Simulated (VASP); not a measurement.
## InSb (strained wurtzite): one PBE single-point calculation in two programs

```xyz
4
Lattice="4.7172 0.0000 0.0000 -2.3586 4.0852 0.0000 0.0000 0.0000 7.5365" Properties=species:S:1:pos:R:3 pbc="T T T"
In    0.0000    2.7235   -0.0138
In    2.3586    1.3617    3.7545
Sb    0.0000    2.7235    2.8400
Sb    2.3586    1.3617    6.6083
```

The two codes use different PAW datasets and cutoffs. VASP's cell holds 36 valence electrons and the unnamed code's 56. The unnamed code's stress includes a Pulay correction; VASP's doesn't.

Cutoffs: 520 eV in VASP, 420 eV in the unnamed code. k meshes: 6×6×4 and 6×6×4.

|  | VASP | unnamed code |
| --- | --- | --- |
| gap between bands v and c | 0.00 eV | 0.00 eV |
| least direct gap | 0.01 eV | 0.01 eV |
| pressure | 0.3 GPa | 0.3 GPa |
| largest force | 0.02 eV/Å | 0.02 eV/Å |

Band v is the last that the valence electrons fill when counted band by band, and c is the next. Levels in eV from the top of v, the unnamed code:

```json
{"point": "Γ", "v−1": "-0.02", "v": "-0.02", "c": "0.00", "c+1": "0.00"}
{"point": "M", "v−1": "-1.72", "v": "-0.95", "c": "1.05", "c+1": "1.61"}
{"point": "K", "v−1": "-2.26", "v": "-2.02", "c": "2.28", "c+1": "3.42"}
{"point": "A", "v−1": "-0.62", "v": "-0.62", "c": "0.62", "c+1": "0.62"}
{"point": "L", "v−1": "-1.60", "v": "-1.60", "c": "1.01", "c+1": "1.01"}
{"point": "H", "v−1": "-1.25", "v": "-1.25", "c": "1.64", "c+1": "1.64"}
```

VASP:

```
point    v−1      v     c   c+1
    Γ  -0.02  -0.02  0.00  0.00
    M  -1.73  -0.95  1.04  1.61
    K  -2.27  -2.02  2.27  3.42
    A  -0.62  -0.62  0.62  0.62
    L  -1.60  -1.60  1.00  1.00
    H  -1.25  -1.25  1.63  1.63
```

Forces (eV/Å), VASP:

```
atom     Fx     Fy      Fz
  In  0.000  0.000  -0.022
  In  0.000  0.000  -0.022
  Sb  0.000  0.000   0.022
  Sb  0.000  0.000   0.022
```

unnamed code:

```csv
atom,Fx,Fy,Fz
In,0.000,0.000,-0.021
In,0.000,0.000,-0.021
Sb,0.000,0.000,0.021
Sb,0.000,0.000,0.021
```

The PBE single point behind this (4 atoms in its input) took 74 s of wall time on one MPI rank of Intel Xeon Platinum 8488C. Launch command: `mpirun -np 1 vasp_std`. The host was shared with other jobs, which can slow a run.
